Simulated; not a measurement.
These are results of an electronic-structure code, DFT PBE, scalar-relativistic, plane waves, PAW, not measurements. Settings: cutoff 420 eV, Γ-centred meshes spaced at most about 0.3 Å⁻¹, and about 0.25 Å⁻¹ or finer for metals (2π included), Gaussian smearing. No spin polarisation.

These are static total energies at zero pressure.

**Question.** Order these relaxed structures of Y3F2 by energy, lowest first, with the energy over the lowest of them.
1.

```
CELL_PARAMETERS angstrom
1.84138 1.06312 8.75786
-1.84138 1.06312 8.75786
0.00000 -2.12624 8.75786
ATOMIC_POSITIONS crystal
Y 0.00000 0.00000 0.00000
Y 0.21906 0.21906 0.21906
Y 0.78094 0.78094 0.78094
F 0.39721 0.39721 0.39721
F 0.60279 0.60279 0.60279
```

2.

```
CELL_PARAMETERS angstrom
3.70429 0.00000 0.00000
-1.85214 3.20801 0.00000
0.00000 0.00000 9.44661
ATOMIC_POSITIONS crystal
Y 0.66667 0.33333 0.69336
Y 0.33333 0.66667 0.30664
Y 0.00000 0.00000 0.00000
F 0.66667 0.33333 0.42616
F 0.33333 0.66667 0.57384
```

3.

```
CELL_PARAMETERS angstrom
-1.83263 1.83263 8.43874
1.83263 -1.83263 8.43874
1.83263 1.83263 -8.43874
ATOMIC_POSITIONS crystal
Y 0.34297 0.34297 0.00000
Y 0.65703 0.65703 0.00000
Y 0.00000 0.00000 0.00000
F 0.25000 0.75000 0.50000
F 0.75000 0.25000 0.50000
```

**Answer.** 3 (0 meV/atom), 2 (65 meV/atom), 1 (318 meV/atom). Forms: cell 3 I4/mmm; cell 2 P-3m1; cell 1 anti-tetradymite type, R-3m. Counting F atoms around Y (those within 1.25 times the shortest such distance or 1.15 times the sum of covalent radii, 1.27 where that leaves under three; the shortest distance is added where it exceeds 1.18 times the sum of covalent radii; a slash parts the counts of unlike sites): cell 3 has Y 4/8 from 4.6 Å; cell 2 has Y 4/6 from 4.6 Å; cell 1 has Y 3/6. All come from invented guesses.

In I4/mmm, P-3m1, R-3m an odd number of electrons in the primitive cell allows no gap without spin; a larger cell or a magnetic state could open one. A magnetic state wasn't ruled out in cells without spin, among them I4/mmm, P-3m1, R-3m. Cells relaxed within their symmetry can be saddle points. Some candidate types were left out of the draw beforehand, so a known form may be missing.
